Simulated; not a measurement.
# NiO, rocksalt type: one geometry, two states

An SCF can end in more than one state. Here NiO, rocksalt type, a borrowed structure type, volume estimated, is run from each state found earlier: which lies lowest, and what else changes?

Program: an electronic-structure code. Level of theory: DFT, r2SCAN, plane waves, PAW. These are calculated values, not measurements.

### Step 1. The cell

The structure is cubic, space group Fm-3m (No. 225). Conventional cell: a = 4.225 Å, b = 4.225 Å, c = 4.225 Å, α = 90.00°, β = 90.00°, γ = 90.00°. Ni (site symmetry m-3m) is surrounded by 6 O at 2.11 Å. Around O (site symmetry m-3m) lie 6 Ni at 2.11 Å.

As a file:

```
CELL_PARAMETERS angstrom
4.22491 2.11246 2.11246
2.11246 4.22491 2.11246
2.11246 2.11246 4.22491
ATOMIC_POSITIONS crystal
Ni 0.00000 0.00000 0.00000
Ni 0.50000 0.50000 0.50000
O 0.25000 0.25000 0.25000
O 0.75000 0.75000 0.75000
```

The states: A, Ni1 up, Ni2 up (collinear spin); B, Ni1 up, Ni2 down (collinear spin). Each run reads its own saved solution as saved_state.

### Step 2. State A: the run

input.yaml reads:

```yaml
crystal:
  lattice:
    - [4.22491058, 2.11245529, 2.11245529]
    - [2.11245529, 4.22491058, 2.11245529]
    - [2.11245529, 2.11245529, 4.22491058]
  atoms:
    - { symbol: Ni, position: [0.0, 0.0, 0.0], spin: 2.0 }
    - { symbol: Ni, position: [0.5, 0.5, 0.5], spin: 2.0 }
    - { symbol: O, position: [0.25, 0.25, 0.25] }
    - { symbol: O, position: [0.75, 0.75, 0.75] }
kpoints:
  mp_grid: { grid: [7, 7, 7], shift: [0, 0, 0] }
magnetization:
  spin_polarized: true
scf:
  occupations: { method: fermi_dirac, width: 0.0235 }
  lower_state_search: "off"
  max_iter: 200
hamiltonian:
  pseudopotentials: { kind: paw }
  xc: r2scan
basis:
  ecutwfc: 500
  fft_grid_basis: typed
output:
  forces: true
  stress: true
  eigenvalues: true
  bader: true
  populations: true
  elf: true
  write_potential: true
  volumetric_format: npy
  dos:
    e_range: [-12, 8]
    de: 0.05
    projected: { site_lists: { Ni: [Ni], O: [O] } }
checkpoint:
  read: saved_state
```

### Step 4. State B: the run

Changes to input.yaml since step 2:

```diff
@@ -7,3 +7,3 @@
     - { symbol: Ni, position: [0.0, 0.0, 0.0], spin: 2.0 }
-    - { symbol: Ni, position: [0.5, 0.5, 0.5], spin: 2.0 }
+    - { symbol: Ni, position: [0.5, 0.5, 0.5], spin: -2.0 }
     - { symbol: O, position: [0.25, 0.25, 0.25] }
@@ -12,2 +12,13 @@
   mp_grid: { grid: [7, 7, 7], shift: [0, 0, 0] }
+  band_path:
+    path:
+      - [0.0, 0.0, 0.0]
+      - [0.5, 1.0, 0.5]
+      - [0.875, 1.25, 0.875]
+      - [1.125, 1.125, 0.75]
+      - [0.0, 0.0, 0.0]
+      - [1.0, 1.0, 1.0]
+      - [1.0, 1.25, 0.75]
+      - [0.5, 1.0, 0.5]
+    npoints: 8
 magnetization:
```

(Steps that only read results are left out.)

What does the calculation give? Wanted: for each run, free energy; largest site moment; size of the net moment; gap; pressure; largest force.

The runs gave:

```
state  free energy (meV/atom)  largest site moment (μB)  size of the net moment (μB/cell)  gap (eV)  pressure (GPa)  largest force (eV/Å)  SCF cycles
    A                    76.5                      1.67                              4.00      0.91            -5.2                  0.00          15
    B                     0.0                      1.59                              0.00      2.39            -8.8                  0.00          11
```

**Reading.** State B wins by 76.5 meV per atom over A. Gaps that take in a band path and gaps read on the mesh alone aren't sampled alike. At the same volume their pressures differ by 3.5 GPa. Every run converged, so convergence alone does not show that a state is the lowest.

Caveats: gaps of Fe, Co and Ni magnets can come out low on these datasets.

Cost: of two timed runs behind this (inputs of 4 atoms), the shorter needed 59 s of wall time and the longer 64 s, on one thread (processor not recorded). The program was a development build.
